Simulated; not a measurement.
# Stability checks on a candidate for Sn5GeO6

The cell was found from a structure generator's guess, not taken from experiment.

Method: DFT PBE, scalar-relativistic, plane waves, PAW. Settings of the last relaxation (12-atom cell): 420 eV, 8×8×2 k points, Gaussian smearing of 0.02 eV, no spin polarisation.

```
CELL_PARAMETERS angstrom
3.83002 0.00000 0.00000
0.00000 3.83002 0.00000
0.00000 0.00000 14.97347
ATOMIC_POSITIONS crystal
Sn 0.50000 0.50000 0.07077
Sn 0.50000 0.50000 0.40973
Sn 0.50000 0.50000 0.75122
Sn 0.00000 0.00000 0.25316
Sn 0.00000 0.00000 0.59436
Ge 0.00000 0.00000 0.92802
O 0.00000 0.50000 0.99250
O 0.00000 0.50000 0.33136
O 0.00000 0.50000 0.67251
O 0.50000 0.00000 0.99250
O 0.50000 0.00000 0.33136
O 0.50000 0.00000 0.67251
```

The zero of energy is the elements' standard structures at the same level (O₂ as a molecule); no fitted shifts are applied. The references include grey tin.

Question: These tests were run: energy against the elements; phonons on a 2×2×1 q mesh. What do they show?

Answer:

```csv
test,result
energy against the elements,−1.217 eV/atom
phonons on a 2×2×1 q mesh,imaginary modes down to 145i cm⁻¹
```

It fails one test: phonons on a 2×2×1 q mesh. So it isn't even a local minimum.

No dispersion correction is applied, so the spacing and binding between layers, chains or molecules are poorly described. The run for the phonons used an 8×8×2 k mesh.

Wall-clock times, where recorded: PBE single point (12 atoms), 1.3 s; PBE cell relaxation (12 atoms), 13 s; PBE phonon run, 21 min. They ran on 4 threads of Intel Xeon Gold 6455B (Sapphire Rapids). Launch command: `dft run input.yaml --threads 4 --pin off --max-ram 8192MiB --backend cpu --events-out ev --progress --plain --runs-dir out`. The times give a sense of scale, and aren't a controlled comparison. The hosts were shared, and the program was a development build.
